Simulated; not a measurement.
**Te started on a C site in 4H-SiC, 96 atoms, charge +1 (h site)**

All numbers come from an electronic-structure code (PAW, plane waves, no spin–orbit coupling) at the single k point (¼, ¼, ¼) without its symmetry partners. The atoms were relaxed with PBEsol in a fixed cell; other functionals are single points on those atoms unless said otherwise. The valence top and gap of the host come from its small cell on a dense mesh, with the band extrema sought between the mesh points, lined up by the mean potential, PBEsol gap 2.12 eV, r²SCAN gap 2.60 eV. The charge correction uses an assumed dielectric constant of 9.7.

Relaxed structure:

```
Si C Te
1.0
     9.23420    0.00000    0.00000
     0.00000   10.66274    0.00000
     0.00000    0.00000   10.07595
Si C Te
48 47 1
Direct
  0.00003 0.00260 0.50037
  0.33036 0.99450 0.50021
  0.16595 0.24898 0.50040
  0.99998 0.50049 0.50025
  0.66958 0.99420 0.50040
  0.49959 0.20371 0.51706
  0.29330 0.52140 0.51591
  0.16217 0.75412 0.50015
  0.83366 0.24926 0.50039
  0.70925 0.52303 0.51685
  0.50020 0.75086 0.50051
  0.83779 0.75400 0.50024
  0.99986 0.16684 0.25001
  0.33248 0.16490 0.24806
  0.16581 0.41673 0.24812
  0.99985 0.66709 0.24941
  0.66711 0.16499 0.24820
  0.49981 0.41663 0.20643
  0.33213 0.66804 0.24814
  0.16548 0.91688 0.24988
  0.83379 0.41659 0.24826
  0.66766 0.66811 0.24808
  0.49984 0.91612 0.24984
  0.83430 0.91702 0.24985
  0.16649 0.08288 0.75005
  0.99977 0.33326 0.75027
  0.49984 0.07705 0.75254
  0.33186 0.33250 0.75003
  0.16190 0.58594 0.75313
  0.00008 0.83575 0.75061
  0.83293 0.08296 0.75017
  0.66766 0.33258 0.75027
  0.49975 0.58480 0.75029
  0.33213 0.83263 0.75060
  0.83792 0.58607 0.75268
  0.66772 0.83272 0.75040
  0.99983 0.00099 0.99972
  0.33229 0.99843 0.00012
  0.16632 0.24979 0.99955
  0.99971 0.50008 0.00045
  0.66720 0.99841 0.00010
  0.49977 0.24569 0.99292
  0.32963 0.50200 0.99301
  0.16543 0.75128 0.00018
  0.83324 0.24970 0.99959
  0.67009 0.50199 0.99297
  0.49982 0.75001 0.99965
  0.83430 0.75135 0.00009
  0.99997 0.00075 0.18694
  0.33296 0.99879 0.18716
  0.16683 0.25008 0.18741
  0.99978 0.50029 0.18718
  0.66679 0.99884 0.18721
  0.49988 0.24527 0.17959
  0.32893 0.50245 0.17956
  0.16589 0.75060 0.18693
  0.83305 0.24995 0.18737
  0.67092 0.50240 0.17959
  0.49996 0.74958 0.18729
  0.83405 0.75074 0.18691
  0.99976 0.00147 0.68723
  0.33205 0.99816 0.68744
  0.16641 0.24964 0.68689
  0.00036 0.49922 0.68776
  0.66779 0.99819 0.68755
  0.49982 0.24529 0.69484
  0.32946 0.50206 0.69457
  0.16531 0.75111 0.68743
  0.83295 0.24994 0.68700
  0.67009 0.50216 0.69473
  0.49988 0.75010 0.68714
  0.83475 0.75111 0.68738
  0.99974 0.16800 0.43755
  0.32798 0.15960 0.43646
  0.16192 0.41555 0.43656
  0.00011 0.66648 0.43705
  0.67137 0.15973 0.43682
  0.32950 0.67376 0.43706
  0.16302 0.91718 0.43740
  0.83804 0.41549 0.43664
  0.67052 0.67411 0.43654
  0.49982 0.91560 0.43768
  0.83714 0.91739 0.43737
  0.16689 0.08357 0.93795
  0.99967 0.33352 0.93816
  0.49972 0.07873 0.93790
  0.33276 0.33316 0.93695
  0.16306 0.58549 0.93815
  0.99989 0.83490 0.93803
  0.83262 0.08344 0.93798
  0.66679 0.33312 0.93714
  0.49981 0.58374 0.93699
  0.33280 0.83232 0.93813
  0.83662 0.58558 0.93784
  0.66677 0.83231 0.93802
  0.50162 0.41471 0.44077
```

Chemical potentials μ are those of reference phases of the elements at zero temperature by the same functional (the usual solids, diamond for C, grey Sn, and the molecules H2, N2, O2, F2, Cl2, Br2 and S8).

```tsv
functional	E(defect) − E(host) − Σ nμ + q·E_VBM (eV)	monopole (eV)	alignment (eV)	formation energy at E_F = VBM (eV)	moment (μB)	wall time, shared host
PBEsol	5.55	0.21	0.17	5.93	1.0	13 s on NVIDIA H100 (relaxation)
```

(1) Estimate the formation energy and moment that r²SCAN gives on these atoms.

r²SCAN one-electron levels near the gap (the ten most localised at most), from the host's valence top, not corrected for the charge's images:

```csv
level (eV),spin,filling,atoms sharing it,element of the atom with most weight
-0.16,up,1.00,60.7,spread
-0.15,down,1.00,60.2,spread
0.03,up,1.00,62.2,spread
0.04,down,1.00,61.0,spread
2.40,up,1.00,36.4,spread
2.87,down,0.00,46.8,spread
```

The charge may sit partly in a band of the host, at the cell's one k point and not at the band edge; then the formation energy is too high and the charge correction doesn't apply as it stands.

All elements are taken at their own reference at once; growth conditions shift these energies, within the limits that competing phases set.

One k point and a cell of this size can leave errors of several tenths of an eV in such numbers.

## Answers

(1) 6.84 eV at E_F = VBM (6.45 eV before the monopole term 0.21 eV and the alignment 0.18 eV), moment 1.0 μB.
